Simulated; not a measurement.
input.yaml

```yaml
crystal:
  lattice:
    - [-1.7626496099, 1.7625871568, 1.2099097556]
    - [1.7625871568, -1.7626496099, 1.2099097556]
    - [3.1518289317, 3.1518289317, -1.2100241386]
  atoms:
    - { symbol: V, position: [0.9999495862, 5.04138e-05, 0.0] }
    - { symbol: V, position: [0.7500504138, 0.2499495862, 0.5] }
hamiltonian:
  xc: r2scan
  pseudopotentials:
    kind: paw_fr
    paw:
      V: "pseudopotentials/V.paw"
basis:
  ecutwfc: 500
  fft_grid_basis: typed
kpoints:
  mp_grid: { grid: [15, 15, 7], shift: [0, 0, 0] }
magnetization:
  noncollinear: true
  spin_orbit: true
scf:
  occupations: { method: fermi_dirac, width: 0.1 }
```

and its output:

```
Engine: dft, x86_64-unknown-linux-gnu
Pseudopotentials: kind: paw_fr
Pseudopotential: V, paw_fr, valence charge 13, recommended cutoff 500 eV (meta_gga) 
Functional definition: r2SCAN
  parameter k0 = 0.174
  parameter k1 = 0.065
  parameter a1 = 4.9479
  exchange = r2scan_x(k0 = k0, k1 = k1, a1 = a1)
  correlation = r2scan_c
non-collinear run that drives no moment, with spin-orbit: no starting moment large enough to seed its density (crystal.atoms[].spin), no starting occupations that ask for one, no magnetisation constraint and no magnetic field, so the semilocal B_xc is pinned to zero
Crystal: 2 atoms, lattice volume = 26.886 Å³
Basis set: ecut = 500 eV, 677 PW (Γ), exchange–correlation on 96×96×144 points (64 copies of the dense FFT grid, shifted against one another)
Bands: 34, of which v1, the nominal top of the filled ones, is band 26 counted from 1 (25 counted from 0)
Symmetry: 4 space group operations + 4 with time reversal
Magnetic group: BNS 15.86 (UNI 93), of the structure as read, at distance tolerance 3.0e-5 Å
k-points: 424 of 1575
Projection manifold: j_resolved (fully-relativistic pseudo-atomic orbitals)
Non-local potential: V, projectors of the file, l = 0: 3, l = 1: 4, l = 2: 6, l = 3: 2
PAW form: soft (Blöchl's): semilocal exchange-correlation on the pseudo side does not see the compensation charge
PAW frozen core: V, regenerated for the run's functional (the file was generated under x = pbe(κ = 0.804, μ = 0.2195149727645171), c = pbe(β = 0.06672455060314922))
PAW one-centre angular grid: V, 590 points (default); XC on 160 Gauss nodes
Initial density: superposition of atomic densities (chi_scale 0.1, normalization cell)
Initial wavefunctions: pseudopotential atomic-orbital guess
Functional: x = r2scan, c = r2scan; τ floored in thin density (d = 2e-4 eV/Å³)
SCF iter   1: F=—  HF=-5832.654191 eV  |F-HF|=—  |Δ(HF+E_count)|=         —  Δρ=9.54e-2  dr2=2.05e0  dr2_τ=1.18e-2  dr2_m=0.00e0 (ungated)  ethr=3.10e-3  |M|=0.00e0 ∫|m|=0.00e0 μB  |m|>n=0.0e0 m-floor=0.0e0 τ_xc=0.0e0  β_m=0.30  ⟨swp⟩=5.1  Hψ=32080  notcnv=0  defer=4
SCF iter   2: F=—  HF=-5832.309034 eV  |F-HF|=—  |Δ(HF+E_count)|=   3.45e-1  Δρ=5.33e-2  dr2=6.42e-1  dr2_τ=4.21e-3  dr2_m=0.00e0 (ungated)  ethr=3.10e-3  |M|=0.00e0 ∫|m|=0.00e0 μB  |m|>n=0.0e0 m-floor=0.0e0 τ_xc=0.0e0  β_m=0.46  ⟨swp⟩=2.9  Hψ=15110  notcnv=0  defer=54
SCF iter   3: F=—  HF=-5832.195212 eV  |F-HF|=—  |Δ(HF+E_count)|=   1.14e-1  Δρ=1.30e-2  dr2=1.42e-2  dr2_τ=8.18e-4  dr2_m=0.00e0 (ungated)  ethr=2.47e-3  |M|=0.00e0 ∫|m|=0.00e0 μB  |m|>n=0.0e0 m-floor=0.0e0 τ_xc=0.0e0  β_m=0.68  ⟨swp⟩=3.1  Hψ=14387  notcnv=0  defer=54
SCF iter   4: F=—  HF=-5832.216796 eV  |F-HF|=—  |Δ(HF+E_count)|=   2.16e-2  Δρ=2.96e-3  dr2=7.47e-4  dr2_τ=1.69e-5  dr2_m=0.00e0 (ungated)  ethr=5.47e-5  |M|=0.00e0 ∫|m|=0.00e0 μB  |m|>n=0.0e0 m-floor=0.0e0 τ_xc=0.0e0  β_m=0.79  ⟨swp⟩=2.0  Hψ=15533  notcnv=0  defer=24
SCF iter   5: F=—  HF=-5832.217968 eV  |F-HF|=—  |Δ(HF+E_count)|=   1.17e-3  Δρ=4.66e-4  dr2=2.97e-5  dr2_τ=5.70e-7  dr2_m=0.00e0 (ungated)  ethr=2.87e-6  |M|=0.00e0 ∫|m|=0.00e0 μB  |m|>n=0.0e0 m-floor=0.0e0 τ_xc=0.0e0  β_m=0.85  ⟨swp⟩=3.0  Hψ=13340  notcnv=0  defer=24
SCF iter   6: F=—  HF=-5832.217973 eV  |F-HF|=—  |Δ(HF+E_count)|=   4.91e-6  Δρ=1.74e-4  dr2=6.12e-6  dr2_τ=6.52e-8  dr2_m=0.00e0 (ungated)  ethr=1.14e-7  |M|=0.00e0 ∫|m|=0.00e0 μB  |m|>n=0.0e0 m-floor=0.0e0 τ_xc=0.0e0  β_m=0.80  ⟨swp⟩=3.0  Hψ=14151  notcnv=0  defer=24
SCF iter   7: F=—  HF=-5832.217972 eV  |F-HF|=—  |Δ(HF+E_count)|=   1.09e-6  Δρ=5.57e-5  dr2=6.16e-7  dr2_τ=5.46e-9  dr2_m=0.00e0 (ungated)  ethr=2.36e-8  |M|=0.00e0 ∫|m|=0.00e0 μB  |m|>n=0.0e0 m-floor=0.0e0 τ_xc=0.0e0  β_m=0.84  ⟨swp⟩=2.1  Hψ=9247  notcnv=0  defer=24
SCF iter   8: F=-5832.217972 eV  HF=-5832.217972 eV  |F-HF|=8.95e-10  |Δ(HF+E_count)|=   1.18e-7  Δρ=3.85e-6  dr2=1.31e-9  dr2_τ=2.77e-11  dr2_m=0.00e0 (ungated)  ethr=3.85e-10  |M|=0.00e0 ∫|m|=0.00e0 μB  |m|>n=0.0e0 m-floor=0.0e0 τ_xc=0.0e0  ⟨swp⟩=2.6  Hψ=15128  notcnv=0
SCF 1 converged in 8 iterations: F = -5832.217972 eV  dr2 = 1.31e-9
SCF converged after 8 iterations
Magnetization: |M| = 0.0000 μB,  M = (+0.0000, +0.0000, +0.0000) μB
Absolute magnetization: 0.0000 μB (∫|m|)
  site 0: m = (+0.0000, +0.0000, +0.0000) μB, |m| = 0.0000 μB  (R = 1.00 Å)
  site 1: m = (+0.0000, +0.0000, +0.0000) μB, |m| = 0.0000 μB  (R = 1.00 Å)
Free energy (F): -5832.217972 eV
Harris-Foulkes:  -5832.217972 eV  (|F-HF|=8.95e-10)
Internal energy: -5832.137914 eV  (E = F + TS)
E sigma→0 (E₀):  -5832.177943 eV
Entropy (-TS):   -0.080057 eV (-40.029 meV/atom)
Fermi energy:    16.670140 eV
--- Per-component energies (eV) ---
  E_band       = -318.534502
  E_kinetic    = 673.457770
  E_local      = -1794.068742  (includes V_loc(G=0)·N_el)
  E_nonlocal   = -90.896485
  E_hartree    = 823.497332
  E_xc         = -253.444746
  E_vxc        = -369.008930  (∫ρ·V_xc dr)
  E_paw        = -2241.083849  (= ΣΔE_a)
  E_vpaw       = -409.740354  (= ΣTr[D̂ρ^β])
  E_aug_tail   = 0.000362  (compensation charges beyond the density's cutoff)
  E_vtau       = 24.726192  (kinetic-family band-sum trace: ∫τ·v_τ [+ j·A + Jᵃ·Aᵃ] dr)
  E_ewald      = -2949.068326
  E_core_change = -0.531231  (= ΣΔE_core)
  E_smearing   = -0.080057  (= −TS)
  E_closure    = 0.000000  (closes the sum)
  Σ components = -5832.217972   (vs F -5832.217972, Δ=0.00e0)
```

Launched by

```sh
dft run input.yaml --threads 1 --pin off --max-ram 3584MiB --backend cpu --events-out ev --progress --plain --runs-dir out
```

On 1 thread of Intel(R) Xeon(R) Platinum 8259CL CPU @ 2.50GHz (Skylake/Cascade Lake) (shared host) this took about 170 s of wall time and 160 s of CPU time.
